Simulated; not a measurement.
Input

```yaml
crystal:
  lattice:
    - [1.8670331508, -8.1045592403, 0.0]
    - [1.8670331508, 8.1045592403, 0.0]
    - [0.0, 0.0, 5.0016879075]
  atoms:
    - { symbol: As, position: [0.0746071071, 0.9253928929, 0.9226424984] }
    - { symbol: As, position: [0.5746071071, 0.4253928929, 0.5773575016] }
    - { symbol: As, position: [0.9253928929, 0.0746071071, 0.0773575016] }
    - { symbol: As, position: [0.4253928929, 0.5746071071, 0.4226424984] }
hamiltonian:
  xc: revpbe
  pseudopotentials:
    kind: paw
    paw:
      As: "pseudopotentials/As.paw"
basis:
  ecutwfc: 420
  fft_grid_basis: typed
kpoints:
  mp_grid: { grid: [12, 12, 9], shift: [0, 0, 0] }
magnetization:
  spin_polarized: false
scf:
  occupations: { method: fermi_dirac, width: 0.1 }
output:
  stress: true
  write_density: true
  write_potential: true
  elf: true
  volumetric_format: npy
```

Output

```
Engine: dft, aarch64-unknown-linux-gnu
Pseudopotentials: kind: paw
Pseudopotential: As, paw, valence charge 15, recommended cutoff 420 eV (normal) 
Functional definition: revPBE
  parameter kappa = 1.245
  parameter beta = 0.06672455060314922
  exchange = pbe_x(kappa = kappa, mu = beta*pi^2/3)
  correlation = pbe_c(beta = beta)
Crystal: 4 atoms, lattice volume = 151.366 Å³
Basis set: ecut = 420 eV, 2949 PW (Γ)
Bands: 36, of which v1, the nominal top of the filled ones, is band 30 counted from 1 (29 counted from 0)
Symmetry: 8 space group operations
Space group: Cmce (ITA 64), of the structure as read, at distance tolerance 5.3e-5 Å
k-points: 215 of 1296
Non-local potential: As, projectors of the file, l = 0: 2, l = 1: 2, l = 2: 3, l = 3: 1
PAW form: soft (Blöchl's): semilocal exchange-correlation on the pseudo side does not see the compensation charge
PAW frozen core: As, regenerated for the run's functional, and the local potential with it (the file was generated under x = pbe(κ = 0.804, μ = 0.2195149727645171), c = pbe(β = 0.06672455060314922))
PAW one-centre angular grid: As, 590 points (default); XC on 64 Gauss nodes
Initial density: superposition of atomic densities (neutral atoms: chi_scale 0, normalization atom), corrected by the library's trained network
Initial wavefunctions: pseudopotential atomic-orbital guess
Functional: x = revpbe(κ = 1.245, μ = 0.2195149727645171), c = pbe(β = 0.06672455060314922)
SCF iter   1: F=—  HF=-19441.247267 eV  |F-HF|=—  |Δ(HF+E_count)|=         —  Δρ=2.16e-3  dr2=1.23e-2  ethr=1.77e-3  ⟨swp⟩=6.1  Hψ=29806  notcnv=0
SCF iter   2: F=—  HF=-19441.244979 eV  |F-HF|=—  |Δ(HF+E_count)|=   2.29e-3  Δρ=1.04e-3  dr2=2.02e-3  ethr=2.05e-5  ⟨swp⟩=2.0  Hψ=10183  notcnv=0
SCF iter   3: F=—  HF=-19441.245325 eV  |F-HF|=—  |Δ(HF+E_count)|=   3.46e-4  Δρ=2.69e-4  dr2=1.05e-4  ethr=3.37e-6  ⟨swp⟩=2.0  Hψ=9113  notcnv=0
SCF iter   4: F=—  HF=-19441.245432 eV  |F-HF|=—  |Δ(HF+E_count)|=   1.08e-4  Δρ=7.97e-5  dr2=1.37e-5  ethr=1.75e-7  ⟨swp⟩=2.0  Hψ=14265  notcnv=0
SCF iter   5: F=—  HF=-19441.245423 eV  |F-HF|=—  |Δ(HF+E_count)|=   9.00e-6  Δρ=3.12e-5  dr2=2.63e-6  ethr=2.29e-8  ⟨swp⟩=2.0  Hψ=14289  notcnv=0
SCF iter   6: F=-19441.245428 eV  HF=-19441.245428 eV  |F-HF|=2.63e-8  |Δ(HF+E_count)|=   4.76e-6  Δρ=6.35e-6  dr2=7.37e-8  ethr=1.67e-10  ⟨swp⟩=8.0  Hψ=51737  notcnv=0
SCF 1 converged in 6 iterations: F = -19441.245428 eV  dr2 = 7.37e-8
SCF converged after 6 iterations
Free energy (F): -19441.245428 eV
Harris-Foulkes:  -19441.245428 eV  (|F-HF|=2.63e-8)
Internal energy: -19441.244794 eV  (E = F + TS)
E sigma→0 (E₀):  -19441.245111 eV
Entropy (-TS):   -0.000634 eV (-0.158 meV/atom)
Fermi energy:    4.164433 eV
--- Per-component energies (eV) ---
  E_band       = -1304.642042
  E_kinetic    = 404.777592
  E_local      = -11993.035008  (includes V_loc(G=0)·N_el)
  E_nonlocal   = -2687.216328
  E_hartree    = 6172.862162
  E_xc         = -314.148809
  E_vxc        = -312.194797  (∫ρ·V_xc dr)
  E_paw        = -7353.884488  (= ΣΔE_a)
  E_vpaw       = 937.303021  (= ΣTr[D̂ρ^β])
  E_aug_tail   = 0.000029  (compensation charges beyond the density's cutoff)
  E_ewald      = -3669.926685
  E_core_change = -0.673258  (= ΣΔE_core)
  E_smearing   = -0.000634  (= −TS)
  E_closure    = -0.000000  (closes the sum)
  Σ components = -19441.245428   (vs F -19441.245428, Δ=0.00e0)
--- Stress (GPa, compression-positive) ---
       -1.541890       0.000000       0.000000
        0.000000      -1.113208       0.000000
        0.000000       0.000000      -1.339307
  P = ⅓ Tr σ = -1.3315 GPa (-13.315 kbar)
--- Band table (eV; the first three rows and the last of 215) ---
  k-point 0: bands = ["-31.8338", "-31.8269", "-31.8063", "-31.7986", "-31.7893", "-31.7552", "-31.7485", "-31.7444", "-31.7419", "-31.7262", "-31.7230", "-31.7223", "-31.7204", "-31.6967", "-31.6946", "-31.6919", "-31.6748", "-31.6744", "-31.6717", "-31.6647", "-9.6725", "-7.7895", "-5.4267", "-2.5993", "-0.5020", "0.4877", "1.3809", "2.4715", "2.7606", "3.6026", "4.9445", "5.9205", "6.1166", "6.7517", "8.5349", "8.6768"]
  k-point 1: bands = ["-31.8334", "-31.8270", "-31.8059", "-31.7987", "-31.7888", "-31.7574", "-31.7485", "-31.7445", "-31.7414", "-31.7260", "-31.7231", "-31.7230", "-31.7184", "-31.6981", "-31.6929", "-31.6916", "-31.6749", "-31.6745", "-31.6719", "-31.6654", "-9.6244", "-7.8472", "-5.4184", "-2.8282", "-0.3285", "0.6597", "1.4266", "2.6367", "2.7374", "3.3125", "5.1997", "5.9147", "5.9463", "6.6986", "8.4919", "8.5998"]
  k-point 2: bands = ["-31.8326", "-31.8273", "-31.8049", "-31.7992", "-31.7874", "-31.7627", "-31.7484", "-31.7450", "-31.7399", "-31.7255", "-31.7249", "-31.7233", "-31.7139", "-31.6998", "-31.6906", "-31.6903", "-31.6751", "-31.6748", "-31.6727", "-31.6674", "-9.4829", "-8.0216", "-5.3570", "-3.3359", "0.0470", "1.1333", "1.5593", "2.6576", "2.7426", "3.0714", "5.3980", "5.6438", "6.0139", "6.6033", "8.0475", "8.4394"]
  k-point 214: bands = ["-31.8300", "-31.8288", "-31.8021", "-31.8009", "-31.7807", "-31.7753", "-31.7475", "-31.7466", "-31.7344", "-31.7310", "-31.7244", "-31.7239", "-31.7055", "-31.7031", "-31.6872", "-31.6866", "-31.6755", "-31.6754", "-31.6739", "-31.6728", "-8.9616", "-8.6283", "-4.8773", "-4.4423", "1.0669", "1.6079", "2.0173", "2.2797", "2.5638", "3.3067", "4.9607", "5.4490", "6.2686", "6.7461", "6.8257", "7.0740"]
```

Time and hardware: the revPBE equation of state behind this (4 atoms in its input) needed 47 s of wall time on 2 threads (processor not recorded). The program was a development build.
